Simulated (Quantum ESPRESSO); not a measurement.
# SnO (Pm-3m) in Quantum ESPRESSO: further runs, part 2 of 2

Quantum ESPRESSO 7.5. Earlier steps stand in the parts before.

## Step 3: Energy-loss spectrum, LDA (volume scaled by 0.88)

pw.in reads:

```
&CONTROL
  calculation = 'scf'
  prefix = 'pwscf'
  outdir = './tmp'
  pseudo_dir = './pseudo'
  tprnfor = .true.
  tstress = .true.
  disk_io = 'low'
/
&SYSTEM
  ibrav = 0
  celldm(1) = 8
  nat = 2
  ntyp = 2
  ecutwfc = 84
  nbnd = 16
  occupations = 'smearing'
  smearing = 'mp'
  degauss = 0.01469973
/
&ELECTRONS
  conv_thr = 4d-10
  electron_maxstep = 120
  mixing_beta = 0.05
  startingwfc = 'random'
/
ATOMIC_SPECIES
Sn   118.7100 Sn.upf
O     15.9990 O.upf
CELL_PARAMETERS alat
  0.7089492557414   0.0000000000000   0.0000000000000
  0.0000000000000   0.7089492557414   0.0000000000000
  0.0000000000000   0.0000000000000   0.7089492557414
ATOMIC_POSITIONS crystal
Sn     0.0000000000    0.0000000000    0.0000000000
O      0.5000000000    0.5000000000    0.5000000000
K_POINTS automatic
6 6 6 0 0 0
```

scf2.in reads:

```
&CONTROL
  calculation = 'scf'
  prefix = 'pwscf'
  outdir = './tmp'
  pseudo_dir = './pseudo'
  tprnfor = .true.
  tstress = .true.
  disk_io = 'low'
/
&SYSTEM
  ibrav = 0
  celldm(1) = 8
  nat = 2
  ntyp = 2
  ecutwfc = 84
  nbnd = 16
  occupations = 'smearing'
  smearing = 'mp'
  degauss = 0.01469973
/
&ELECTRONS
  conv_thr = 1d-11
  electron_maxstep = 120
  mixing_beta = 0.05
  startingwfc = 'file'
  startingpot = 'file'
/
ATOMIC_SPECIES
Sn   118.7100 Sn.upf
O     15.9990 O.upf
CELL_PARAMETERS alat
  0.7089492557414   0.0000000000000   0.0000000000000
  0.0000000000000   0.7089492557414   0.0000000000000
  0.0000000000000   0.0000000000000   0.7089492557414
ATOMIC_POSITIONS crystal
Sn     0.0000000000    0.0000000000    0.0000000000
O      0.5000000000    0.5000000000    0.5000000000
K_POINTS automatic
6 6 6 0 0 0
```

eels.in reads:

```
&LR_INPUT
  prefix = 'pwscf'
  outdir = './tmp'
  restart_step = 5000
  restart = .false.
/
&LR_CONTROL
  calculator = 'lanczos'
  approximation = 'TDDFT'
  q1 = 0.3368846755
  q2 = 0
  q3 = 0
  itermax = 400
/
```

spectrum.in reads:

```
&LR_INPUT
  prefix = 'pwscf'
  outdir = './tmp'
  eels = .true.
  itermax0 = 400
  itermax = 20000
  extrapolation = 'osc'
  epsil = 0.05
  units = 1
  start = 0
  end = 40
  increment = 0.2
/
```

spectrum_short.in reads:

```
&LR_INPUT
  prefix = 'pwscf'
  outdir = './tmp'
  eels = .true.
  itermax0 = 266
  itermax = 20000
  extrapolation = 'osc'
  epsil = 0.05
  units = 1
  start = 0
  end = 40
  increment = 0.2
/
```

Potentials or basis: PseudoDojo 0.4.1 SR LDA standard.

Run with:

```
$ OMP_NUM_THREADS=1 pw.x -in pw.in > pw.out
$ OMP_NUM_THREADS=1 pw.x -in scf2.in > scf2.out
$ OMP_NUM_THREADS=1 turbo_eels.x -in eels.in > eels.out
$ OMP_NUM_THREADS=1 turbo_spectrum.x -in spectrum.in > spectrum.out
$ OMP_NUM_THREADS=1 turbo_spectrum.x -in spectrum_short.in > spectrum_short.out
```

pw.out:

```text
This program is part of the open-source Quantum ESPRESSO suite
     for quantum simulation of materials; please cite
[... 9 lines left out ...]
     --------------------
     sticks:   dense  smooth     PW     G-vecs:    dense   smooth      PW
     Sum         861     861    261                18949    18949    3191

     Using Slab Decomposition

     bravais-lattice index     =            0
     lattice parameter (alat)  =       8.0000  a.u.
     unit-cell volume          =     182.4380 (a.u.)^3
     number of atoms/cell      =            2
     number of atomic types    =            2
     number of electrons       =        20.00
     number of Kohn-Sham states=           16
     kinetic-energy cutoff     =      84.0000  Ry
     charge density cutoff     =     336.0000  Ry
     scf convergence threshold =      4.0E-10
     mixing beta               =       0.0500
     number of iterations used =            8  plain     mixing
     Exchange-correlation= SLA  PW   NOGX NOGC
                           (   1   4   0   0   0   0   0)

     celldm(1)=   8.000000  celldm(2)=   0.000000  celldm(3)=   0.000000
     celldm(4)=   0.000000  celldm(5)=   0.000000  celldm(6)=   0.000000

     crystal axes: (cart. coord. in units of alat)
               a(1) = (   0.708949   0.000000   0.000000 )
               a(2) = (   0.000000   0.708949   0.000000 )
               a(3) = (   0.000000   0.000000   0.708949 )

     reciprocal axes: (cart. coord. in units 2 pi/alat)
               b(1) = (  1.410538  0.000000  0.000000 )
               b(2) = (  0.000000  1.410538  0.000000 )
               b(3) = (  0.000000  0.000000  1.410538 )

     PseudoPot. # 1 for Sn read from file:
     Sn.upf
     Pseudo is Norm-conserving + core correction, Zval = 14.0
     Generated using ONCVPSP code by D. R. Hamann
     Using radial grid of 1608 points,  6 beta functions with:
                l(1) =   0
                l(2) =   0
                l(3) =   1
                l(4) =   1
                l(5) =   2
                l(6) =   2

     PseudoPot. # 2 for O  read from file:
     O.upf
     Pseudo is Norm-conserving + core correction, Zval =  6.0
     Generated using ONCVPSP code by D. R. Hamann
     Using radial grid of  926 points,  5 beta functions with:
                l(1) =   0
                l(2) =   0
                l(3) =   1
                l(4) =   1
                l(5) =   2

     atomic species   valence    mass     pseudopotential
     Sn               14.00   118.71000     Sn( 1.00)
     O                 6.00    15.99900     O ( 1.00)

     48 Sym. Ops., with inversion, found

   Cartesian axes

     site n.     atom                  positions (alat units)
         1        Sn     tau(   1) = (   0.0000000   0.0000000   0.0000000  )
         2        O      tau(   2) = (   0.3544746   0.3544746   0.3544746  )

     number of k points=    20  Methfessel-Paxton smearing, width (Ry)=  0.0147
                       cart. coord. in units 2pi/alat
        k(    1) = (   0.0000000   0.0000000   0.0000000), wk =   0.0092593
        k(    2) = (   0.0000000   0.0000000   0.2350897), wk =   0.0555556
        k(    3) = (   0.0000000   0.0000000   0.4701794), wk =   0.0555556
        k(    4) = (   0.0000000   0.0000000  -0.7052691), wk =   0.0277778
        k(    5) = (   0.0000000   0.2350897   0.2350897), wk =   0.1111111
        k(    6) = (   0.0000000   0.2350897   0.4701794), wk =   0.2222222
[... 12 lines left out ...]
        k(   19) = (   0.4701794  -0.7052691  -0.7052691), wk =   0.0555556
        k(   20) = (  -0.7052691  -0.7052691  -0.7052691), wk =   0.0092593

     Dense  grid:    18949 G-vectors     FFT dimensions: (  36,  36,  36)

     Initial potential from superposition of free atoms

     starting charge      19.9988, renormalised to      20.0000
     Starting wfcs are random

     Self-consistent Calculation

     iteration #  1     ecut=    84.00 Ry     beta= 0.05
     Davidson diagonalization with overlap
     ethr =  1.00E-02,  avg # of iterations =  9.1

     total energy              =    -190.16963771 Ry
     estimated scf accuracy    <       0.47763966 Ry

     iteration #  2     ecut=    84.00 Ry     beta= 0.05
     Davidson diagonalization with overlap
     ethr =  2.39E-03,  avg # of iterations =  1.0

     total energy              =    -190.01780426 Ry
     estimated scf accuracy    <       0.34404862 Ry

     iteration #  3     ecut=    84.00 Ry     beta= 0.05
     Davidson diagonalization with overlap
     ethr =  1.72E-03,  avg # of iterations =  1.9
[... 84 lines left out ...]
     iteration # 14     ecut=    84.00 Ry     beta= 0.05
     Davidson diagonalization with overlap
     ethr =  6.44E-10,  avg # of iterations =  2.0
     Minimization algorithm failed to find Fermi energy: reverting to bisection
     Possible cause: smearing is larger than the electronic band-gap.

     total energy              =    -190.09324751 Ry
     estimated scf accuracy    <          8.0E-09 Ry

     iteration # 15     ecut=    84.00 Ry     beta= 0.05
     Davidson diagonalization with overlap
     ethr =  3.99E-11,  avg # of iterations =  2.0
     Minimization algorithm failed to find Fermi energy: reverting to bisection
     Possible cause: smearing is larger than the electronic band-gap.

     End of self-consistent calculation

          k = 0.0000 0.0000 0.0000 (  2373 PWs)   bands (ev):

    -8.2684  -8.2684  -7.7575  -7.7575  -7.7575  -5.2225   6.0246  10.4314
    10.4314  10.4314  21.6899  21.6899  22.3156  22.3156  22.3156  34.5556

          k = 0.0000 0.0000 0.2351 (  2401 PWs)   bands (ev):

    -8.2620  -8.1773  -7.7922  -7.7922  -7.7546  -5.0056   5.4510  10.6347
    10.6347  10.6852  18.7915  22.0403  22.0910  22.0910  25.3626  31.1888

          k = 0.0000 0.0000 0.4702 (  2360 PWs)   bands (ev):

    -8.2490  -7.9956  -7.8608  -7.8608  -7.7488  -4.5084   4.3151  11.0733
    11.0733  11.4796  15.8624  21.5167  21.5167  23.1065  27.6762  28.9671

          k = 0.0000 0.0000-0.7053 (  2392 PWs)   bands (ev):

    -8.2425  -7.9050  -7.8947  -7.8947  -7.7458  -4.2175   3.7363  11.3122
    11.3122  12.4009  14.1442  21.1714  21.1714  24.6681  25.2849  31.7886
[... 13 lines left out ...]
    -8.1796  -7.9869  -7.8884  -7.8598  -7.7770  -3.9961   4.1728   9.5320
    11.3443  13.3086  14.1704  19.1101  21.7374  24.8194  27.6184  30.0899

          k = 0.0000 0.4702 0.4702 (  2378 PWs)   bands (ev):

    -8.1152  -8.0855  -7.8472  -7.8415  -7.8132  -3.8013   5.2818   7.8406
    11.3244  12.1403  15.8350  17.6583  22.7461  24.5648  28.0938  29.8003

          k = 0.0000 0.4702-0.7053 (  2380 PWs)   bands (ev):

    -8.1531  -8.0942  -7.8758  -7.8388  -7.7268  -3.5415   5.4829   7.7760
    10.8602  11.4099  16.1525  17.5847  23.2515  23.7235  29.5879  29.7028

          k = 0.0000-0.7053-0.7053 (  2360 PWs)   bands (ev):

    -8.2291  -8.0676  -7.8695  -7.8695  -7.6432  -3.3030   7.0814   7.0814
     8.6371  11.4436  17.2184  17.2184  22.5991  24.5168  29.1539  29.1539

          k = 0.2351 0.2351 0.2351 (  2364 PWs)   bands (ev):

    -8.1191  -8.1191  -7.8603  -7.8234  -7.8234  -4.5650   5.2318   9.7802
     9.7802  12.6252  18.8143  18.8143  19.5440  26.5848  26.5848  30.0021

          k = 0.2351 0.2351 0.4702 (  2362 PWs)   bands (ev):

    -8.1072  -7.9552  -7.9273  -7.8985  -7.8177  -4.0907   4.9150   9.1153
    10.4122  13.0495  16.1181  18.1592  20.5335  25.6020  28.0938  29.8331

          k = 0.2351 0.2351-0.7053 (  2388 PWs)   bands (ev):

    -8.1009  -8.0023  -7.9360  -7.8344  -7.8089  -3.8252   4.6147   9.1870
    10.7856  12.9806  14.9828  17.7140  21.3422  25.2866  27.4369  29.9408

          k = 0.2351 0.4702 0.4702 (  2360 PWs)   bands (ev):

    -8.0655  -8.0112  -7.8994  -7.8882  -7.8080  -3.6889   5.6112   8.2305
    10.5002  12.2599  15.9961  16.9779  20.5043  25.2074  27.6886  28.9346

          k = 0.2351 0.4702-0.7053 (  2370 PWs)   bands (ev):

    -8.1235  -7.9915  -7.9300  -7.8840  -7.7212  -3.4739   5.9319   8.0728
    10.7667  11.1745  15.9741  16.4608  21.1884  24.3950  27.2225  28.6227

          k = 0.2351-0.7053-0.7053 (  2356 PWs)   bands (ev):

    -8.1880  -7.9614  -7.9186  -7.9186  -7.6412  -3.2908   7.5148   7.5148
     9.0851  10.8964  16.3576  16.3576  21.1358  23.5873  27.6554  27.6554

          k = 0.4702 0.4702 0.4702 (  2365 PWs)   bands (ev):

    -8.0475  -7.9764  -7.9764  -7.8012  -7.8012  -3.4566   6.5093   9.2133
     9.2133  12.1477  15.3963  15.3963  18.7352  26.4550  26.5105  26.5105

          k = 0.4702 0.4702-0.7053 (  2376 PWs)   bands (ev):

    -8.0789  -8.0195  -7.9719  -7.7980  -7.6955  -3.3358   7.2337   8.6291
     9.9165  11.5702  14.3971  15.1047  18.3192  25.6251  26.2371  27.1572

          k = 0.4702-0.7053-0.7053 (  2368 PWs)   bands (ev):

    -8.1043  -8.0147  -8.0147  -7.7452  -7.6373  -3.2650   8.6478   8.6478
     9.9606  10.4905  14.4378  14.4378  16.6240  25.5698  26.8162  26.8162

          k =-0.7053-0.7053-0.7053 (  2320 PWs)   bands (ev):

    -8.0618  -8.0618  -8.0618  -7.6353  -7.6353  -3.2514   9.5474   9.5474
     9.5474  12.8046  13.1790  13.1790  13.1790  26.6405  26.6405  26.6405

     the Fermi energy is    13.3527 ev

!    total energy              =    -190.09324751 Ry
     estimated scf accuracy    <          3.6E-10 Ry
     smearing contrib. (-TS)   =       0.00002921 Ry
     internal energy E=F+TS    =    -190.09327671 Ry

     The total energy is F=E-TS. E is the sum of the following terms:
     one-electron contribution =     -30.68698225 Ry
     hartree contribution      =      32.09507082 Ry
     xc contribution           =     -51.68560065 Ry
     ewald contribution        =    -139.81576463 Ry

     convergence has been achieved in  15 iterations

     Forces acting on atoms (cartesian axes, Ry/au):

     atom    1 type  1   force =     0.00000000    0.00000000    0.00000000
     atom    2 type  2   force =     0.00000000    0.00000000    0.00000000

     Total force =     0.000000     Total SCF correction =     0.000000

     Computing stress (Cartesian axis) and pressure

          total   stress  (Ry/bohr**3)                   (kbar)     P=       68.60
   0.00046632   0.00000000   0.00000000           68.60        0.00        0.00
   0.00000000   0.00046632   0.00000000            0.00       68.60        0.00
   0.00000000   0.00000000   0.00046632            0.00        0.00       68.60

=------------------------------------------------------------------------------=
   JOB DONE.
=------------------------------------------------------------------------------=
```

Wall time 12 min (1 thread of Intel Xeon Platinum 8259CL at 2.50GHz (Skylake/Cascade Lake), shared host); peak memory 0.42 GiB.

What came out:

```yaml
Free_energy: -2586.3504 eV
Pressure: 6.9 GPa
Band_gap_on_the_k_mesh: none (metal or under the smearing width)
Peak_of_the_energy-loss_function: 19.0 eV
```

Levels at points of the mesh, in eV from the Fermi level:
```csv
k point,band 8,band 9,band 10,band 11,band 12,band 13
"(0.00, 0.00, 0.00)",-2.92,-2.92,-2.92,8.34,8.34,8.96
"(0.00, 0.00, -0.50)",-2.04,-2.04,-0.95,0.79,7.82,7.82
"(0.00, -0.50, -0.50)",-6.27,-4.72,-1.91,3.87,3.87,9.25
"(-0.50, -0.50, -0.50)",-3.81,-3.81,-0.55,-0.17,-0.17,-0.17
```

Energy-loss function at q = [0.5, 0.0, 0.0] (Å⁻¹, cartesian):
```json
{"energy (eV)": "0.0", "loss": "0.000"}
{"energy (eV)": "1.8", "loss": "0.009"}
{"energy (eV)": "3.4", "loss": "0.022"}
{"energy (eV)": "5.2", "loss": "0.077"}
{"energy (eV)": "7.0", "loss": "0.183"}
{"energy (eV)": "8.6", "loss": "0.252"}
{"energy (eV)": "10.4", "loss": "0.397"}
{"energy (eV)": "12.2", "loss": "0.656"}
{"energy (eV)": "13.8", "loss": "0.869"}
{"energy (eV)": "15.6", "loss": "0.910"}
{"energy (eV)": "17.4", "loss": "0.932"}
{"energy (eV)": "19.0", "loss": "0.989"}
{"energy (eV)": "20.8", "loss": "0.864"}
{"energy (eV)": "22.4", "loss": "0.649"}
{"energy (eV)": "24.2", "loss": "0.524"}
{"energy (eV)": "26.0", "loss": "0.544"}
{"energy (eV)": "27.6", "loss": "0.663"}
{"energy (eV)": "29.4", "loss": "0.764"}
{"energy (eV)": "31.2", "loss": "0.609"}
{"energy (eV)": "32.8", "loss": "0.438"}
{"energy (eV)": "34.6", "loss": "0.344"}
{"energy (eV)": "36.4", "loss": "0.328"}
{"energy (eV)": "38.0", "loss": "0.341"}
{"energy (eV)": "39.8", "loss": "0.342"}
```

Caveat: the k mesh is coarse; the Lanczos chain is short for so many electrons, so humps in the spectrum may be artefacts.
